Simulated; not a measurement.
SnO2 on the sites of the anatase structure (relaxed group I4_1/amd) at its r2SCAN geometry, run at 2 levels of theory. These are computed values for a spin-unpolarised cell that may be hypothetical; none is a measurement.

The HSE06 input:
```yaml
crystal:
  lattice:
    - [-1.9996347691, 1.9996347691, 5.1012648508]
    - [1.9996347691, -1.9996347691, 5.1012648508]
    - [1.9996347691, 1.9996347691, -5.1012648508]
  atoms:
    - { symbol: Sn, position: [0.0, 0.0, 0.0] }
    - { symbol: Sn, position: [0.75, 0.25, 0.5] }
    - { symbol: O, position: [0.9536598669, 0.4536598669, 0.5] }
    - { symbol: O, position: [0.2036598669, 0.2036598669, 0.0] }
    - { symbol: O, position: [0.5463401331, 0.0463401331, 0.5] }
    - { symbol: O, position: [0.7963401331, 0.7963401331, 0.0] }
kpoints:
  mp_grid: { grid: [6, 6, 6] }
  band_path:
    path:
      - [0.0, 0.0, 0.0]
      - [0.0, 0.0, 0.5]
      - [0.25, 0.25, 0.25]
      - [0.0, 0.5, 0.0]
      - [0.5, 0.5, -0.5]
      - [0.2884136543, 0.7115863457, -0.2884136543]
      - [-0.2884136543, 0.2884136543, 0.2884136543]
      - [-0.0768273086, 0.0768273086, 0.5]
      - [0.5, 0.5, -0.0768273086]
      - [0.1875, 0.1875, 0.270833]
    npoints: 1
hamiltonian:
  xc: hse06
scf:
  occupations: { method: fixed }
  n_extra_bands: 5
output:
  forces: true
  stress: true
  eigenvalues: true
```

Main results, then, where recorded, the levels near the gap in eV from the Fermi energy (columns number the bands from 0), one row a point of the path (Γ, X, P, N, M, S, S₀, R, G, (0.188, 0.188, 0.271)):
```
Crystal: 6 atoms, lattice volume = 81.590 Å³
Symmetry: 16 space group operations
Space group: I41/amd (ITA 141)
```
```
Basis set: ecut = 420 eV, 1605 PW (Γ), FFT grids on a1+a3, a2+a3, a3
Bands: 31, of which v1, the nominal top of the filled ones, is band 26 counted from 1 (25 counted from 0)
k-points: 30 of 216
Exchange kernel: α = 0.2500, screened, ω = 0.2079 Å⁻¹, Wigner–Seitz truncation, v(0) = 1046.8277 eV·Å³, q-mesh 6×6×6
hybrid outer 1: dexx = +2.615e-2 eV, tail = 1.35e-4 eV
hybrid outer 2: dexx = +1.872e-6 eV, tail = 5.07e-8 eV, Δε = 3.76e-3 eV, ΔF = 2.58e-3 eV/Å
Free energy (F): -14325.140014 eV
Fermi energy:    5.762784 eV
--- Forces (eV/Å), atoms counted from 1 ---
  atom   1  Sn      0.00000      0.00000      0.00000
  atom   2  Sn      0.00000      0.00000      0.00000
  atom   3  O       0.00000      0.00000    -0.10863
  atom   4  O       0.00000      0.00000    -0.10863
  atom   5  O       0.00000      0.00000      0.10863
  atom   6  O       0.00000      0.00000      0.10863
--- Stress (GPa, compression-positive) ---
       -1.122147       0.000000       0.000000
        0.000000      -1.122147       0.000000
        0.000000       0.000000      -1.561059
  P = ⅓ Tr σ = -1.2685 GPa (-12.685 kbar)
```
```tsv
band_21	band_22	band_23	band_24	band_25	band_26	band_27	band_28
-0.879	-0.623	-0.623	-0.464	-0.464	3.402	7.612	11.261
-0.709	-0.646	-0.646	-0.031	-0.031	9.599	9.599	9.609
-1.059	-0.474	-0.474	0.010	0.010	9.476	9.476	9.992
-1.037	-0.864	-0.859	-0.531	-0.199	6.970	8.362	9.867
-2.656	-1.078	-1.078	-0.338	-0.338	6.165	6.165	9.552
-0.982	-0.783	-0.765	-0.306	-0.191	6.896	8.349	9.570
-0.982	-0.783	-0.765	-0.306	-0.191	6.896	8.349	9.570
-1.041	-0.364	-0.364	-0.068	-0.068	8.923	8.923	10.084
-1.041	-0.364	-0.364	-0.068	-0.068	8.923	8.923	10.084
-0.999	-0.600	-0.363	-0.011	-0.001	9.122	9.496	10.014
```

The HSE06 gap is indirect, 3.39 eV (P to Γ), below the direct gap of 3.87 eV at Γ.

**Question.** Another run on the same cell gave
```
Basis set: ecut = 420 eV, 1605 PW (Γ), FFT grids on a1+a3, a2+a3, a3
Bands: 31, of which v1, the nominal top of the filled ones, is band 26 counted from 1 (25 counted from 0)
k-points: 30 of 216
hybrid outer 1: dexx = +3.479e-2 eV, tail = 1.42e-4 eV
hybrid outer 2: dexx = +2.103e-6 eV, tail = 4.97e-8 eV, Δε = 4.15e-3 eV, ΔF = 2.76e-3 eV/Å
Free energy (F): -14324.008459 eV
Fermi energy:    5.361481 eV
--- Forces (eV/Å), atoms counted from 1 ---
  atom   1  Sn      0.00000      0.00000      0.00000
  atom   2  Sn      0.00000      0.00000      0.00000
  atom   3  O       0.00000      0.00000    -0.10740
  atom   4  O       0.00000      0.00000    -0.10740
  atom   5  O       0.00000      0.00000      0.10740
  atom   6  O       0.00000      0.00000      0.10740
--- Stress (GPa, compression-positive) ---
       -1.218058       0.000000       0.000000
        0.000000      -1.218058       0.000000
        0.000000       0.000000      -1.617048
  P = ⅓ Tr σ = -1.3511 GPa (-13.511 kbar)
```
```tsv
band_21	band_22	band_23	band_24	band_25	band_26	band_27	band_28
-0.860	-0.614	-0.614	-0.472	-0.472	4.117	8.399	12.018
-0.709	-0.646	-0.646	-0.031	-0.031	10.372	10.372	10.387
-1.065	-0.470	-0.470	0.010	0.010	10.258	10.258	10.760
-1.045	-0.871	-0.867	-0.533	-0.195	7.744	9.145	10.636
-2.661	-1.084	-1.084	-0.343	-0.343	6.937	6.937	10.309
-0.991	-0.794	-0.772	-0.303	-0.185	7.668	9.136	10.332
-0.991	-0.794	-0.772	-0.303	-0.185	7.668	9.136	10.332
-1.045	-0.360	-0.360	-0.068	-0.068	9.698	9.698	10.858
-1.045	-0.360	-0.360	-0.068	-0.068	9.698	9.698	10.858
-1.002	-0.598	-0.359	-0.010	-0.002	9.902	10.276	10.782
```
Which level of theory gave it?

**Answer.** It is PBE0, judged by the exchange loop and the size of the gap (a near hybrid could fit too), on 6×6×6; the blocks that differ from the first input, but for the band path:
```yaml
hamiltonian:
  xc: pbe0
```
PBE0 gives an indirect gap of 4.11 eV, from P to Γ; the least direct gap is 4.59 eV at Γ. The mean pressure at these positions is -1.4 GPa, compression counted positive. (The program warns that its thresholds are loose for a hybrid's stress.)

Totals of different functionals can't be compared.

Spin-orbit coupling is left out.

Wall times with 6 atoms in the input: PBE band structure, 8.5 s on 2 threads; r2SCAN relaxation, 26 s on 2 threads; PBE relaxation, 51 s on 2 threads; PBE0 single point, 70 s on one NVIDIA H100 GPU, with 2 threads; HSE06 single point, 84 s on one NVIDIA H100 GPU, with 2 threads. They ran on 2 threads of AMD EPYC 7R13 (Zen 3), plus one NVIDIA H100 GPU for 2 of the runs. Each time covers all that its run computed. The hosts were shared, and the program was a development build.
